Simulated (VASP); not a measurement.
# SiC: RPA energy, by functional

SiC, F-43m (no. 216), 2 atoms in the cell.

| Functional | RPA correlation energy, extrapolated (eV) | RPA correlation energy without the interpolated long-wave part (eV) | Correlation energy at the largest cutoff (eV) | Total energy with exact exchange and no correlation (eV) | Total energy in the RPA (eV) |
|---|---|---|---|---|---|
| PBE | -13.019 | -12.807 | -12.628 | -24.775 | -37.794 |
| PBEsol | -13.048 | -12.833 | -12.661 | -24.739 | -37.787 |
| r2SCAN | -12.437 | -12.236 | -12.060 | -24.961 | -37.398 |
| HSE06 | -12.156 | -11.964 | -11.774 | -24.977 | -37.132 |
| PBE0 | -11.914 | -11.728 | -11.535 | -24.974 | -36.888 |
| HF | -9.536 | -9.407 | -9.180 | -25.226 | -34.761 |

Limits: The cell's absolute correlation energy isn't converged; only differences at like settings carry meaning.

## Input of the first row

INCAR.step1:
```
ISMEAR = 0 ; SIGMA = 0.05
EDIFF = 1E-8 ; PREC = Accurate
LASPH = True ; LREAL = False
LCHARG = False ; ENCUT = 500
GGA = PE ; LWAVE = True
ALGO = Normal
```

INCAR.step2:
```
ISMEAR = 0 ; SIGMA = 0.05
EDIFF = 1E-8 ; PREC = Accurate
LASPH = True ; LREAL = False
LCHARG = False ; ENCUT = 500
GGA = PE ; ALGO = Eigenval
NELM = 1 ; LWAVE = False
PRECFOCK = Fast ; LHFCALC = True
AEXX = 1.0 ; ALDAC = 0.0
AGGAC = 0.0 ; HFRCUT = -1
```

INCAR.step3:
```
ISMEAR = 0 ; SIGMA = 0.05
EDIFF = 1E-8 ; PREC = Accurate
LASPH = True ; LREAL = False
LCHARG = False ; ENCUT = 500
GGA = PE ; ALGO = Exact
NELM = 1 ; NBANDS = 531
LWAVE = True
```

INCAR.step4:
```
ISMEAR = 0 ; SIGMA = 0.05
EDIFF = 1E-8 ; PREC = Accurate
LASPH = True ; LREAL = False
LCHARG = False ; ENCUT = 500
GGA = PE ; ALGO = ACFDT
NOMEGA = 12 ; NBANDS = 532
LWAVE = False ; PRECFOCK = Fast
ESF_SPLINES = True
```

KPOINTS:
```
k-points
0
Gamma
  3 3 3
```

POSCAR:
```
SiC
1.0
    0.0000000000      2.1790000000      2.1790000000
    2.1790000000      0.0000000000      2.1790000000
    2.1790000000      2.1790000000      0.0000000000
Si C
1 1
Direct
    0.0000000000      0.0000000000      0.0000000000
    0.7500000000      0.7500000000      0.7500000000
```

Commands (each step's output is kept before the next begins):
```
cat potpaw_PBE.64/Si_GW/POTCAR potpaw_PBE.64/C_GW/POTCAR > POTCAR
cp INCAR.step1 INCAR
mpirun -np 4 vasp_std > vasp.out
cp INCAR.step2 INCAR
mpirun -np 4 vasp_std > vasp.out
cp INCAR.step3 INCAR
mpirun -np 4 vasp_std > vasp.out
cp INCAR.step4 INCAR
mpirun -np 4 vasp_std > vasp.out
```

Changes of row 3 against the first:
```
(steps 1 and 3)
- GGA = PE
+ METAGGA = R2SCAN
+ LMIXTAU = True
```

VASP 6.6.1 took 38 s on 4 cores (Intel Xeon Platinum 8259CL @ 2.50GHz (Skylake/Cascade Lake)), a shared host.
